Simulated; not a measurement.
# CoO, rocksalt type: two electronic states of one cell

An SCF can end in more than one state. Here CoO, rocksalt type, a structure type of another compound, with these elements put in, is run from each state found earlier: which lies lowest, and what else changes?

Method: DFT, PBE, with U_eff = 4.81 eV on Co d, plane waves, PAW.

## Step 1: Geometry

Symmetry: Fm-3m, No. 225, cubic system. The conventional cell has a = 4.341 Å, b = 4.341 Å, c = 4.341 Å, α = 90.00°, β = 90.00°, γ = 90.00°. Co (site symmetry m-3m) has 6 O at 2.17 Å as nearest neighbours. Around O (site symmetry m-3m) lie 6 Co at 2.17 Å.

Structure file:

```xyz
4
Lattice="4.3410 2.1705 2.1705 2.1705 4.3410 2.1705 2.1705 2.1705 4.3410" Properties=species:S:1:pos:R:3 pbc="T T T"
Co    0.0000    0.0000    0.0000
Co    4.3410    4.3410    4.3410
O     2.1705    2.1705    2.1705
O     6.5116    6.5116    6.5116
```

The states: A, Co1 up, Co2 up (collinear spin); B, Co1 up, Co2 down (collinear spin). Each run reads its own saved solution as saved_state.

## Step 2: Run from state A

input.yaml

```yaml
crystal:
  lattice:
    - [4.34103665, 2.17051832, 2.17051832]
    - [2.17051832, 4.34103665, 2.17051832]
    - [2.17051832, 2.17051832, 4.34103665]
  atoms:
    - { symbol: Co, position: [0.0, 0.0, 0.0], spin: 3.0 }
    - { symbol: Co, position: [0.5, 0.5, 0.5], spin: 3.0 }
    - { symbol: O, position: [0.25, 0.25, 0.25] }
    - { symbol: O, position: [0.75, 0.75, 0.75] }
  symmetry: { detect: false, time_reversal: true }
kpoints:
  mp_grid: { grid: [7, 7, 7], shift: [0.5, 0.5, 0.5] }
magnetization:
  spin_polarized: true
scf:
  occupations: { method: fermi_dirac, width: 0.0699 }
  lower_state_search: "off"
  max_iter: 200
hamiltonian:
  pseudopotentials: { kind: paw }
  xc: pbe
  hubbard:
    projectors: all-electron-ortho-atomic
    sites: [{ species: Co, l: d, u_eff: 4.81 }]
basis:
  ecutwfc: 420
  fft_grid_basis: typed
output:
  forces: true
  stress: true
  eigenvalues: true
  bader: true
  populations: true
  elf: true
  write_potential: true
  volumetric_format: npy
  dos:
    e_range: [-12, 8]
    de: 0.05
    projected: { site_lists: { Co: [Co], O: [O] } }
checkpoint:
  read: saved_state
```

What it wrote (excerpt; [...] marks lines left out):

```text
Warning: checkpoint.read: basis.xc_grid differs: saved 1, current 2 (points along each axis for each point of the dense box; where the key is left out runs that use forces, runs that use the stress, dielectric runs by a finite field, finite-displacement phonons, runs of [...]
Warning: RAYON_NUM_THREADS=1 ignored (pool sized by the plan → 1); use --threads N
Co: projections on atomic orbitals take those of the free atom [Ne] 3s2 3p6 3d7 4s2, of charge +0.00 (hamiltonian.pseudopotentials.projection_atoms); the dataset's partial waves leave at most 1.4e-6 of an orbital's norm unspanned inside its sphere
O: projections on atomic orbitals take those of the free atom [He] 2s2 2p4, of charge +0.00 (hamiltonian.pseudopotentials.projection_atoms); the dataset's partial waves leave at most 1.9e-8 of an orbital's norm unspanned inside its sphere
[...]
Pseudopotentials: kind: paw
Pseudopotential: Co, paw, valence charge 17, recommended cutoff 420 eV (normal), Co.paw
Pseudopotential: O, paw, valence charge 6, recommended cutoff 420 eV (normal), O.paw
Functional definition: PBE
[...]
Crystal: 4 atoms, lattice volume = 40.903 Å³
Basis set: ecut = 420 eV, 803 PW (Γ), exchange–correlation on 72×72×72 points (8 copies of the dense FFT grid, shifted against one another)
Bands: 32, of which v1, the nominal top of the filled ones, is band 23 counted from 1 (22 counted from 0)
Symmetry: 1 space group operations
k-points: 172 of 343 (time reversal used)
[...]
Starting moments: Σ|m| = 6 μB on 2 of 4 sites; this step starts from the density that it was given
[...]
SCF converged after 11 iterations
Magnetization: 6.0000 μB (26.0000 up, 20.0000 down)
Absolute magnetization: 6.0091 μB (∫|ρ↑−ρ↓|, with the PAW one-centre terms)
Spin contamination: 0.0063 ħ² per cell (⟨S²⟩ above its minimum at these occupations)
Per-site moments (μB) at R_I (Å): [(2.648138480117249, 0.8953388100937503), (2.6481384801394845, 0.89533881009375), (0.18374345088212737, 0.8953388100937503), (0.183743448805719, 0.89533881009375)]
Free energy (F): -11382.422316 eV
[...]
E sigma→0 (E₀):  -11382.422316 eV
Entropy (-TS):   -0.000001 eV (-0.000 meV/atom)
Fermi energy:    12.962935 eV
[...]
--- Forces (eV/Å), atoms counted from 1 ---
  atom   1  Co    -0.00000000    -0.00000001    -0.00000000
  atom   2  Co    -0.00000003    -0.00000004    -0.00000004
  atom   3  O      0.00000002     0.00000000    -0.00000001
  atom   4  O     -0.00000002    -0.00000000     0.00000001
[...]
--- Stress (GPa, compression-positive) ---
       -0.032371      -0.696878      -0.697084
       -0.697241      -0.031572      -0.698095
       -0.697161      -0.698255      -0.031369
  P = ⅓ Tr σ = -0.0318 GPa (-0.318 kbar)
--- Band table (eV; the first three rows and the last of 344) ---
[...]
Occupation matrices written to <dir>
--- Löwdin populations: 4 sites ---
  site symbol       q [e]    m [muB]
     0     Co     15.7685     2.7557
     1     Co     15.7685     2.7557
     2      O      7.0991     0.2368
     3      O      7.0991     0.2368
  spilling = 0.005757 (of n_electrons = 46.000000)
--- Bader charges: 4 sites ---
  site symbol  charge [e]  shift [e]    m [muB]
     0     Co      1.3234     0.0038     2.7704
     1     Co      1.3234     0.0038     2.7704
     2      O     -1.3234     0.0038     0.2296
     3      O     -1.3234     0.0038     0.2296
  estimated error of the sums over rays = 3.7e-4 e
```

Wall time 2.1 min (1 thread of an x86-64 CPU, shared host); peak memory 0.81 GiB.

## Step 3: State A: levels and charges

Counts of states in windows (eV from the Fermi level; tetrahedra), total and projected:

```
from    to  total    up  down  Co s  Co d   O p
-8.0  -7.0   3.52  3.41  0.11  0.14  2.38  0.97
-7.0  -6.0   3.81  2.71  1.09  0.16  2.42  1.16
-6.0  -5.0   4.29  2.91  1.38  0.08  3.11  0.99
-5.0  -4.0   3.23  1.42  1.81  0.06  1.98  1.14
-4.0  -3.0   4.33  2.17  2.17  0.16  1.75  2.32
-3.0  -2.0   4.71  1.62  3.09  0.07  2.16  2.41
-2.0  -1.0   1.87  1.51  0.36  0.01  0.48  1.35
-1.0   0.0   0.07  0.07  0.00  0.00  0.01  0.06
 0.0   1.0   0.00  0.00  0.00  0.00  0.00  0.00
 1.0   2.0   0.42  0.02  0.40  0.03  0.36  0.01
 2.0   3.0   4.14  0.07  4.08  0.13  3.69  0.19
 3.0   4.0   1.74  0.13  1.61  0.10  1.28  0.29
 4.0   5.0   0.45  0.27  0.18  0.21  0.03  0.10
```

By element, from the tables in the log (a charge is positive for electrons lost): Löwdin charges also hold the electrons that the projection spills.

```
element  atoms  Bader charge (e)  Bader volume (Å³)  Löwdin charge (e)  Bader moment, size (μB)
     Co      2             +1.32                9.3              +1.23                     2.77
      O      2             -1.32               11.1              -1.10                     0.23
```

Löwdin charges rest on a small set of atomic orbitals that misses 0.6 % of the electrons, so they need not add up to the cell's charge and can differ from Bader's even in sign.

Eigenvalues of the corrected shells' occupation matrices:

```
atom  shell  spin               eigenvalues
 Co1      d    up  1.00 1.00 1.00 1.00 1.00
 Co1      d  down  0.04 0.11 0.11 0.99 0.99
 Co2      d    up  1.00 1.00 1.00 1.00 1.00
 Co2      d  down  0.04 0.11 0.11 0.99 0.99
```

The main site moments: Co1 up, Co2 up.

## Step 4: Run from state B

Changes to input.yaml since step 2:

```diff
@@ -7,8 +7,15 @@
     - { symbol: Co, position: [0.0, 0.0, 0.0], spin: 3.0 }
-    - { symbol: Co, position: [0.5, 0.5, 0.5], spin: 3.0 }
+    - { symbol: Co, position: [0.5, 0.5, 0.5], spin: -3.0 }
     - { symbol: O, position: [0.25, 0.25, 0.25] }
     - { symbol: O, position: [0.75, 0.75, 0.75] }
-  symmetry: { detect: false, time_reversal: true }
 kpoints:
   mp_grid: { grid: [7, 7, 7], shift: [0.5, 0.5, 0.5] }
+  band_path:
+    path:
+      - [1.125, 1.125, 0.75]
+      - [0.0, 0.0, 0.0]
+      - [1.0, 1.0, 1.0]
+      - [1.0, 1.25, 0.75]
+      - [0.5, 1.0, 0.5]
+    npoints: 13
 magnetization:
```

What it wrote (excerpt; [...] marks lines left out):

```text
Warning: checkpoint.read: basis.xc_grid differs: saved 1, current 2 (points along each axis for each point of the dense box; where the key is left out runs that use forces, runs that use the stress, dielectric runs by a finite field, finite-displacement phonons, runs of [...]
Warning: RAYON_NUM_THREADS=1 ignored (pool sized by the plan → 1); use --threads N
Co: projections on atomic orbitals take those of the free atom [Ne] 3s2 3p6 3d7 4s2, of charge +0.00 (hamiltonian.pseudopotentials.projection_atoms); the dataset's partial waves leave at most 1.4e-6 of an orbital's norm unspanned inside its sphere
O: projections on atomic orbitals take those of the free atom [He] 2s2 2p4, of charge +0.00 (hamiltonian.pseudopotentials.projection_atoms); the dataset's partial waves leave at most 1.9e-8 of an orbital's norm unspanned inside its sphere
[...]
[... 2 set-up lines as earlier in the session ...]
[...]
E sigma→0 (E₀):  -11382.546042 eV
Fermi energy:    12.782082 eV
[...]
--- Forces (eV/Å), atoms counted from 1 ---
  atom   1  Co    -0.00000000     0.00000000     0.00000000
  atom   2  Co    -0.00000000    -0.00000000     0.00000000
  atom   3  O      0.00000001     0.00000001     0.00000001
  atom   4  O     -0.00000001    -0.00000001    -0.00000001
[...]
--- Stress (GPa, compression-positive) ---
       -1.735571      -0.583001      -0.583001
       -0.583001      -1.735571      -0.583001
       -0.583001      -0.583001      -1.735571
  P = ⅓ Tr σ = -1.7356 GPa (-17.356 kbar)
--- Band table (eV; the first three rows and the last of 88) ---
[...]
Occupation matrices written to <dir>
--- Löwdin populations: 4 sites ---
  site symbol       q [e]    m [muB]
     0     Co     15.7875     2.6992
     1     Co     15.7875    -2.6992
     2      O      7.0833     0.0000
     3      O      7.0833     0.0000
  spilling = 0.005615 (of n_electrons = 46.000000)
--- Bader charges: 4 sites ---
  site symbol  charge [e]  shift [e]    m [muB]
     0     Co      1.3104     0.0039     2.7015
     1     Co      1.3104     0.0039    -2.7015
     2      O     -1.3104     0.0039     0.0000
     3      O     -1.3104     0.0039     0.0000
  estimated error of the sums over rays = 3.9e-4 e
```

Run time: 52 s. Hardware: 1 thread of an x86-64 CPU, shared host; peak memory 0.49 GiB.

## Step 5: State B: levels and charges

Counts of states in windows (eV from the Fermi level; tetrahedra), total and projected:

```
from    to  total    up  down  Co s  Co d   O p
-8.0  -7.0   2.00  1.00  1.00  0.19  1.08  0.71
-7.0  -6.0   5.48  2.74  2.74  0.11  3.83  1.45
-6.0  -5.0   3.02  1.51  1.51  0.08  1.87  0.99
-5.0  -4.0   3.74  1.87  1.87  0.11  2.41  1.16
-4.0  -3.0   3.84  1.92  1.92  0.08  1.94  1.75
-3.0  -2.0   5.38  2.69  2.69  0.11  2.48  2.68
-2.0  -1.0   2.53  1.27  1.27  0.01  0.81  1.68
-1.0   0.0   0.00  0.00  0.00  0.00  0.00  0.00
 0.0   1.0   0.00  0.00  0.00  0.00  0.00  0.00
 1.0   2.0   0.04  0.02  0.02  0.01  0.01  0.00
 2.0   3.0   3.60  1.80  1.80  0.17  3.12  0.19
 3.0   4.0   2.60  1.30  1.30  0.06  2.12  0.34
 4.0   5.0   0.37  0.19  0.19  0.17  0.04  0.09
 5.0   6.0   0.82  0.41  0.41  0.35  0.04  0.15
```

Gathered by element (positive charge: electrons given up): Löwdin charges also hold the electrons that the projection spills.

```
element  atoms  Bader charge (e)  Bader volume (Å³)  Löwdin charge (e)  Bader moment, size (μB)
     Co      2             +1.31                9.3              +1.21                     2.70
      O      2             -1.31               11.1              -1.08                     0.00
```

Löwdin charges rest on a small set of atomic orbitals that misses 0.6 % of the electrons, so they need not add up to the cell's charge and can differ from Bader's even in sign.

Eigenvalues of the corrected shells' occupation matrices:

```
atom  shell  spin               eigenvalues
 Co1      d    up  0.99 0.99 1.00 1.00 1.00
 Co1      d  down  0.04 0.12 0.12 0.99 0.99
 Co2      d    up  0.04 0.12 0.12 0.99 0.99
 Co2      d  down  0.99 0.99 1.00 1.00 1.00
```

The main site moments: Co1 up, Co2 down.

## Step 6: The states side by side

```
state  free energy (meV/atom)  largest site moment (μB)  size of the net moment (μB/cell)  gap (eV)  pressure (GPa)  largest force (eV/Å)  SCF cycles
    A                    30.9                      2.65                              6.00      1.44             0.0                  0.00          11
    B                     0.0                      2.60                              0.00      2.32            -1.7                  0.00           9
```

What this shows: State B lies lowest, 30.9 meV per atom under state A. Gaps that take in a band path and gaps read on the mesh alone aren't sampled alike. At the same volume their pressures differ by 1.7 GPa. Every run converged, so convergence alone does not show that a state is the lowest.

Keep in mind: gaps of Fe, Co and Ni magnets can come out low on these datasets.
